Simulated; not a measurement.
These are results of an electronic-structure code, DFT PBE, scalar-relativistic, plane waves, PAW, not measurements. Settings: cutoff 420 eV, Γ-centred meshes spaced at most about 0.3 Å⁻¹, and about 0.25 Å⁻¹ or finer for metals (2π included), Gaussian smearing. Collinear spin in cells that started with moments and kept them past the coarse steps, no spin elsewhere.

These are static total energies at zero pressure. All come from trial cells, and lower structures may exist.

Problem. Which of these relaxed structures of EuV is the lowest in energy?
A.

```
Eu V
1.0
     0.00000    3.61037    3.61037
     3.61037    0.00000    3.61037
     3.61037    3.61037    0.00000
Eu V
2 2
Cartesian
  3.6104 3.6104 3.6104
  5.4156 5.4156 5.4156
  0.0000 0.0000 0.0000
  1.8052 1.8052 1.8052
```

B.

```
Eu V
1.0
     3.67437    0.00000    0.00000
     0.00000    3.67437    0.00000
     0.00000    0.00000    3.67437
Eu V
1 1
Cartesian
  1.8372 1.8372 1.8372
  0.0000 0.0000 0.0000
```

C.

```
Eu V
1.0
     0.00000    3.05396    3.05396
     3.05396    0.00000    3.05396
     3.05396    3.05396    0.00000
Eu V
1 1
Direct
  0.50000 0.50000 0.50000
  0.00000 0.00000 0.00000
```

Solution. A. It has the NaTl (B32) type, space group Fd-3m (No. 227); the next, B, with the caesium chloride type, space group Pm-3m (No. 221), lies 150 meV/atom higher. Largest moments: A 6.7 μB, B 6.5 μB, C 6.8 μB. Counting all near atoms (those within 1.25 times the shortest distance at each site; a plus sign parts nearer from farther groups), the lowest and the next both have Eu 8+6, V 8+6. Even the lowest lies +0.65 eV/atom against the elements.

The 4f shell of Eu is treated without a Hubbard U, which places its levels poorly. The magnetic state reached may not be the lowest. Cells relaxed within their symmetry can be saddle points. Some types were kept out of the candidates beforehand, so the set may lack a known form.

Run times: 3 of the runs behind this (PBE cell relaxation; inputs of 2 to 4 atoms) needed 3 to 9.7 min of wall time each, on one thread of Arm Neoverse N1. Launch command: `dft run input.yaml --threads 1 --pin off --max-ram 2560MiB --backend cpu --events-out ev --progress --plain --runs-dir out`. The hosts were shared, and the program was a development build.
